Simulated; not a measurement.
input.yaml

```yaml
crystal:
  lattice:
    - [1.6538346428, -5.4984065692, 0.0]
    - [1.6538346428, 5.4984065692, 0.0]
    - [0.0, 0.0, 4.5468945475]
  atoms:
    - { symbol: P, position: [0.0955109131, 0.9044890869, 0.9118095336] }
    - { symbol: P, position: [0.5955109131, 0.4044890869, 0.5881904664] }
    - { symbol: P, position: [0.9044890869, 0.0955109131, 0.0881904664] }
    - { symbol: P, position: [0.4044890869, 0.5955109131, 0.4118095336] }
hamiltonian:
  xc: r2scanh
  pseudopotentials:
    kind: paw
    paw:
      P: "pseudopotentials/P.paw"
basis:
  ecutwfc: 500
  fft_grid_basis: typed
kpoints:
  mp_grid: { grid: [5, 5, 4], shift: [0, 0, 0] }
magnetization:
  spin_polarized: false
scf:
  occupations: { method: fermi_dirac, width: 0.1 }
```

Output

```
Engine: dft, x86_64-unknown-linux-gnu
Pseudopotentials: kind: paw
Pseudopotential: P, paw, valence charge 5, recommended cutoff 500 eV (meta_gga) 
Functional definition: r2SCANh
  parameter a = 0.1
  parameter k0 = 0.174
  parameter k1 = 0.065
  parameter a1 = 4.9479
  exchange = (1 - a)*r2scan_x(k0 = k0, k1 = k1, a1 = a1) + a*exact_x
  correlation = r2scan_c
Crystal: 4 atoms, lattice volume = 82.694 Å³
Basis set: ecut = 500 eV, 2107 PW (Γ), exchange–correlation on 180×180×144 points (64 copies of the dense FFT grid, shifted against one another)
Bands: 14, of which v1, the nominal top of the filled ones, is band 10 counted from 1 (9 counted from 0)
Symmetry: 8 space group operations
Space group: Cmce (ITA 64), of the structure as read, at distance tolerance 4.4e-5 Å
k-points: 27 of 100
Non-local potential: P, projectors of the file, l = 0: 2, l = 1: 2, l = 2: 2
PAW form: soft (Blöchl's): semilocal exchange-correlation on the pseudo side does not see the compensation charge
PAW frozen core: P, regenerated for the run's functional, and the local potential with it (the file was generated under x = pbe(κ = 0.804, μ = 0.2195149727645171), c = pbe(β = 0.06672455060314922))
PAW one-centre angular grid: P, 302 points (default); XC on 160 Gauss nodes
Initial density: superposition of atomic densities (neutral atoms: chi_scale 0, normalization atom), corrected by the library's trained network
Initial wavefunctions: pseudopotential atomic-orbital guess
Functional: x = r2scan, c = r2scan; τ floored in thin density (d = 2e-4 eV/Å³), warm-up for x = 0.9 r2scan + 0.1 exact, c = r2scan; τ floored in thin density (d = 2e-4 eV/Å³)
SCF iter   1: F=—  HF=-3036.592888 eV  |F-HF|=—  |Δ(HF+E_count)|=         —  Δρ=4.58e-3  dr2=1.94e-2  dr2_τ=3.25e-2  ethr=1.77e-3  ⟨swp⟩=8.0  Hψ=1907  notcnv=0
SCF iter   2: F=—  HF=-3036.623475 eV  |F-HF|=—  |Δ(HF+E_count)|=   3.06e-2  Δρ=2.29e-3  dr2=2.89e-3  dr2_τ=1.04e-4  ethr=9.70e-5  ⟨swp⟩=3.3  Hψ=1014  notcnv=0  defer=1
SCF iter   3: F=—  HF=-3036.623581 eV  |F-HF|=—  |Δ(HF+E_count)|=   1.06e-4  Δρ=1.02e-3  dr2=5.74e-4  dr2_τ=1.55e-5  ethr=1.45e-5  ⟨swp⟩=3.1  Hψ=822  notcnv=0  defer=2
iter 4 solved again at ethr=1.35e-7 eV; its pass at ethr=2.87e-6 eV (dr2=2.70e-5 eV) is discarded
SCF iter   4: F=—  HF=-3036.623642 eV  |F-HF|=—  |Δ(HF+E_count)|=   6.11e-5  Δρ=1.92e-4  dr2=2.75e-5  dr2_τ=1.03e-6  ethr=1.35e-7  ⟨swp⟩=2.6  Hψ=1533  notcnv=0  defer=1
SCF iter   5: F=—  HF=-3036.623647 eV  |F-HF|=—  |Δ(HF+E_count)|=   5.11e-6  Δρ=3.09e-5  dr2=5.52e-7  dr2_τ=1.67e-8  ethr=1.35e-7  ⟨swp⟩=3.0  Hψ=807  notcnv=0  defer=1
SCF iter   6: F=—  HF=-3036.623648 eV  |F-HF|=—  |Δ(HF+E_count)|=   5.81e-7  Δρ=5.51e-6  dr2=2.69e-8  dr2_τ=9.98e-10  ethr=2.76e-9  ⟨swp⟩=3.7  Hψ=963  notcnv=0  defer=1
SCF iter   7: F=—  HF=-3036.623648 eV  |F-HF|=—  |Δ(HF+E_count)|=   5.42e-9  Δρ=1.38e-6  dr2=3.09e-9  dr2_τ=9.21e-11  ethr=1.35e-10  ⟨swp⟩=3.2  Hψ=870  notcnv=0  defer=1
SCF iter   8: F=-3036.623648 eV  HF=-3036.623648 eV  |F-HF|=2.41e-10  |Δ(HF+E_count)|=  8.43e-10  Δρ=4.72e-7  dr2=3.33e-10  dr2_τ=4.58e-12  ethr=1.55e-11  ⟨swp⟩=3.0  Hψ=745  notcnv=0  defer=1
SCF 1 converged in 8 iterations: F = -3036.623648 eV  dr2 = 3.33e-10
Initial density: handed on by an earlier stage of this run
Initial wavefunctions: those handed on with the density
Functional: x = 0.9 r2scan + 0.1 exact, c = r2scan; τ floored in thin density (d = 2e-4 eV/Å³)
Frozen-core exchange: fock
iter 1 solved again at ethr=2.56e-6 eV; its pass at ethr=1.00e-1 eV (dr2=5.12e-4 eV) is discarded
SCF iter   1: F=—  HF=-3036.229842 eV  |F-HF|=—  |Δ(HF+E_count)|=         —  Δρ=9.91e-4  dr2=8.10e-4  dr2_τ=4.04e-5  ethr=2.56e-6  ⟨swp⟩=5.5  Hψ=2175  notcnv=0
SCF iter   2: F=—  HF=-3036.229683 eV  |F-HF|=—  |Δ(HF+E_count)|=   1.59e-4  Δρ=4.33e-4  dr2=1.57e-4  dr2_τ=1.85e-6  ethr=2.56e-6  ⟨swp⟩=3.0  Hψ=823  notcnv=0
SCF iter   3: F=—  HF=-3036.230392 eV  |F-HF|=—  |Δ(HF+E_count)|=   7.08e-4  Δρ=2.66e-4  dr2=5.14e-5  dr2_τ=4.91e-7  ethr=5.34e-7  ⟨swp⟩=3.7  Hψ=906  notcnv=0
SCF iter   4: F=—  HF=-3036.230385 eV  |F-HF|=—  |Δ(HF+E_count)|=   6.69e-6  Δρ=5.26e-5  dr2=2.05e-6  dr2_τ=1.85e-8  ethr=2.52e-7  ⟨swp⟩=3.0  Hψ=782  notcnv=0
SCF iter   5: F=—  HF=-3036.230394 eV  |F-HF|=—  |Δ(HF+E_count)|=   8.72e-6  Δρ=2.72e-5  dr2=8.96e-7  dr2_τ=6.19e-9  ethr=6.72e-9  ⟨swp⟩=4.1  Hψ=1105  notcnv=0  defer=2
SCF iter   6: F=-3036.230393 eV  HF=-3036.230393 eV  |F-HF|=2.11e-8  |Δ(HF+E_count)|=   1.90e-7  Δρ=4.39e-6  dr2=4.80e-8  dr2_τ=5.23e-10  ethr=4.38e-9  ⟨swp⟩=3.0  Hψ=857  notcnv=0
SCF 2 converged in 6 iterations: F = -3036.230393 eV  dr2 = 4.80e-8
hybrid outer 1: dexx = +7.469e-4 eV, tail = 1.04e-7 eV
Frozen-core exchange: fock
SCF iter   1: F=—  HF=-3036.230394 eV  |F-HF|=—  |Δ(HF+E_count)|=         —  Δρ=3.99e-6  dr2=2.51e-8  dr2_τ=4.92e-10  ethr=5.00e-9  ⟨swp⟩=6.9  Hψ=1091  notcnv=0
iter 2 solved again at ethr=8.93e-12 eV; its pass at ethr=1.25e-10 eV (dr2=1.79e-9 eV) is discarded
SCF iter   2: F=-3036.230394 eV  HF=-3036.230394 eV  |F-HF|=2.54e-10  |Δ(HF+E_count)|=   5.45e-9  Δρ=1.59e-6  dr2=2.05e-9  dr2_τ=4.02e-11  ethr=8.93e-12  ⟨swp⟩=2.1  Hψ=1507  notcnv=0
SCF 3 converged in 2 iterations: F = -3036.230394 eV  dr2 = 2.05e-9
hybrid outer 2: dexx = +2.705e-9 eV, tail = 4.32e-9 eV, Δε = 1.47e-4 eV (about 3.27e-5 eV left of the loop's levels)
hybrid SCF converged: 2 outer / 8 inner (+8 warm-up), last move |dexx| = 2.71e-9 eV, tail = 4.32e-9 eV
Stability not checked: this state was not tested for a lower state beside it, because the functional holds exact exchange (a hybrid, or Hartree-Fock), whose exchange loop this test does not read (fock_operator; see scf.lower_state_search)
Free energy (F): -3036.230394 eV
Frozen-core exchange: fock
Harris-Foulkes:  -3036.230394 eV  (|F-HF|=2.54e-10)
Internal energy: -3036.230040 eV  (E = F + TS)
E sigma→0 (E₀):  -3036.230217 eV
Entropy (-TS):   -0.000354 eV (-0.089 meV/atom)
Fermi energy:    6.788054 eV
--- Per-component energies (eV) ---
  E_band       = -19.421385
  E_kinetic    = 279.003428
  E_local      = -342.690836  (includes V_loc(G=0)·N_el)
  E_nonlocal   = 132.925908
  E_hartree    = 99.910817
  E_xc         = -212.045558
  E_vxc        = -234.993340  (∫ρ·V_xc dr)
  E_exx        = -16.065660  (= α·E_x^exact, valence–valence)
  E_paw        = -2307.028627  (= ΣΔE_a)
  E_vpaw       = -31.487051  (= ΣTr[D̂ρ^β])
  E_aug_tail   = 0.000002  (compensation charges beyond the density's cutoff)
  E_vtau       = 10.130079  (kinetic-family band-sum trace: ∫τ·v_τ [+ j·A + Jᵃ·Aᵃ] dr)
  E_ewald      = -669.808609
  E_core_change = -0.430905  (= ΣΔE_core)
  E_smearing   = -0.000354  (= −TS)
  E_closure    = -0.000000  (closes the sum)
  Σ components = -3036.230394   (vs F -3036.230394, Δ=-4.55e-13)
--- Band table (eV; the first three rows and the last of 27) ---
  k-point 0: bands = ["-10.7042", "-7.7270", "-4.2035", "-0.8816", "1.0927", "1.1250", "1.9801", "3.4414", "3.6247", "5.1257", "7.6135", "8.1438"]
  k-point 1: bands = ["-10.3634", "-8.2732", "-4.0742", "-1.6198", "0.7403", "2.2304", "2.3636", "3.4265", "3.5185", "4.9066", "8.3722", "8.5888"]
  k-point 2: bands = ["-9.4274", "-9.4274", "-3.1592", "-3.1592", "1.6994", "1.6994", "2.8472", "2.8472", "4.6267", "4.6267", "8.5844", "8.5844"]
  k-point 26: bands = ["-9.3737", "-9.3737", "-3.6320", "-3.6320", "2.8246", "2.8246", "3.1483", "3.1483", "4.3955", "4.3955", "8.5600", "8.5600"]
  guard bands above this table: 2 of the run's 14 bands. The solve was not asked for them (output.publish_guard_bands: true or output.eigenvalues: true publishes all)
```

Cost: the run behind this (4 atoms in its input) took 13 s of wall time on 4 threads (processor not recorded). The program was a development build.
